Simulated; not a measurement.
## Be₂ZnSO₃: competing structures

All numbers below come from an electronic-structure code, DFT PBE, scalar-relativistic, plane waves, PAW. Settings: cutoff 420 eV, Γ-centred meshes spaced at most about 0.3 Å⁻¹, and about 0.25 Å⁻¹ or finer for metals (2π included), Gaussian smearing. No spin polarisation.

Formation energies are uncorrected and refer to the elements' standard structures at the same level (O₂ as a molecule).

All energies are static (0 K, no zero-point motion). Larger cells and other orderings weren't all tried, so the list isn't exhaustive. No dispersion correction is applied, so the spacing and binding between layers, chains or molecules are poorly described (P3m1), and this can change margins and order among such cells. Kohn–Sham gaps at this level usually fall short of measured ones. The reference form of S is held partly by dispersion forces, which this level lacks.

Invented guesses were relaxed alike, and ends that match in structure were merged. ΔE counts from the first row. Coordination counts O atoms around Be, S and Zn (those within 1.25 times the shortest such distance or 1.15 times the sum of covalent radii; a plus sign parts nearer from farther groups; the shortest distance is added where it is long for a bond; a slash parts the counts of unlike sites).

```tsv
#	reached from	type and space group	atoms	Å³/atom	coordination	ΔE (meV/atom)	gap on mesh (eV)
1	a cell proposed by chemical analogy	Cm (No. 8)	7	14.0	Be 3, Zn 2, S 1	0	2.52
2	In2CuSe3Br type (P1)	P1 (No. 1)	7	12.5	Be 2+1, Zn 2+1, S 1	34	2.20
3	a cell proposed by chemical analogy	P3m1 (No. 156)	7	10.2	Be 4, Zn 1, S 1	44	0.00
4	Cr2CoSe3S type (Cm)	Cm (No. 8)	7	10.5	Be 3/2+2, Zn 3, S 2+3 from 2.4 Å	136	0.00
```

The lowest: Space group Cm (No. 8), monoclinic, a = 5.288 Å, b = 6.700 Å, c = 5.703 Å, β = 104.4°. Be has 2 O at 1.55 Å and 1 O at 1.66 Å; around Zn lie 2 O at 1.93 Å and 1 S at 2.26 Å; S has 1 O at 1.71 Å and 1 Zn at 2.26 Å; around O on a site of symmetry 1 lie 2 Be at 1.55 Å and 1 Zn at 1.93 Å; around O on a site of symmetry m lie 2 Be at 1.66 Å and 1 S at 1.71 Å. Its energy over the elements is −1.641 eV/atom. Whether it is stable depends on the other phases of the system, which aren't compared here. An observed structure of this formula, if there is one, may be missing.

```cif
data_structure
_symmetry_space_group_name_H-M 'Cm'
_symmetry_Int_Tables_number 8
_cell_length_a 5.2878
_cell_length_b 6.6998
_cell_length_c 5.7028
_cell_angle_alpha 90.000
_cell_angle_beta 104.353
_cell_angle_gamma 90.000
_cell_volume 195.73
loop_
_atom_site_label
_atom_site_type_symbol
_atom_site_symmetry_multiplicity
_atom_site_Wyckoff_symbol
_atom_site_fract_x
_atom_site_fract_y
_atom_site_fract_z
_atom_site_occupancy
Be1 Be 4 b 0.21421 0.79710 0.54766 1
Zn1 Zn 2 a 0.66096 0.00000 0.88046 1
S1 S 2 a 0.78080 0.00000 0.28963 1
O1 O 4 b 0.50764 0.78066 0.67520 1
O2 O 2 a 0.11455 0.00000 0.38420 1
```

The second: Space group P1 (No. 1), triclinic, a = 4.490 Å, b = 4.657 Å, c = 4.694 Å, α = 109.5°, β = 98.7°, γ = 102.0°. Around Be on its first site lie 2 O at 1.53–1.54 Å and 1 O at 1.69 Å; around Zn lie 2 O at 1.93–1.95 Å, 1 O at 2.23 Å and 1 S at 2.33 Å; S has 1 O at 1.78 Å, 1 Be at 2.26 Å and 1 Zn at 2.33 Å; O on its first site has 2 Be at 1.53–1.54 Å and 1 Zn at 1.95 Å; 3 more sites not described. Counting O atoms around Be, S and Zn, the first has Be 3, Zn 2, S 1 and the second has Be 2+1, Zn 2+1, S 1. Cells relaxed within their symmetry can be saddle points.

```
Be Zn S O
1.0
     4.49000    0.00000    0.00000
    -0.97030    4.55501    0.00000
    -0.70954   -1.75624    4.29464
Be Zn S O
2 1 1 3
Direct
  0.85444 0.59105 0.33187
  0.93027 0.93176 0.97913
  0.47711 0.97888 0.47434
  0.41882 0.26425 0.96496
  0.76581 0.77530 0.62942
  0.07301 0.76938 0.18436
  0.73054 0.18936 0.18592
```

Some structure types and database cells were kept out of the candidates from the start, so a known form may be missing.
